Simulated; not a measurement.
A plane-wave DFT run (scalar-relativistic PAW potentials unless the input names others): input and command.

```yaml
crystal:
  lattice:
    - [3.2694809628, 0.0, 0.0]
    - [-1.6347404814, 2.8314535709, 0.0]
    - [0.0, 0.0, 9.4502034566]
  atoms:
    - { symbol: Si, position: [0.3333333333, 0.6666666667, 0.25] }
    - { symbol: Si, position: [0.6666666667, 0.3333333333, 0.75] }
    - { symbol: B, position: [0.0, 0.0, 0.25] }
    - { symbol: B, position: [0.0, 0.0, 0.75] }
    - { symbol: B, position: [0.3333333333, 0.6666666667, 0.4956611654] }
    - { symbol: B, position: [0.6666666667, 0.3333333333, 0.9956611654] }
    - { symbol: B, position: [0.3333333333, 0.6666666667, 0.0043388346] }
    - { symbol: B, position: [0.6666666667, 0.3333333333, 0.5043388346] }
basis:
  ecutwfc: 420
kpoints:
  mp_grid: { grid: [12, 12, 4], kspacing: 0.3 }
hamiltonian:
  xc: pbe
scf:
  occupations: { method: gaussian, width: 0.1 }
  max_iter: 100
output:
  forces: true
  eigenvalues: true
  stress: true
```

```bash
dft run input.yaml --threads 1 --pin off --max-ram 2560MiB --backend cpu --events-out ev --progress --plain --runs-dir out
```

Problem. What is wrong with this input?

Solution. The program refuses it, because of a mesh typed together with a spacing (kpoints.mp_grid.kspacing: not typed → 0.3). Without that key it is accepted.

Abridged log:
```
Error: invalid value for `kpoints.mp_grid.kspacing`: mutually exclusive with `grid` — set one or the other
```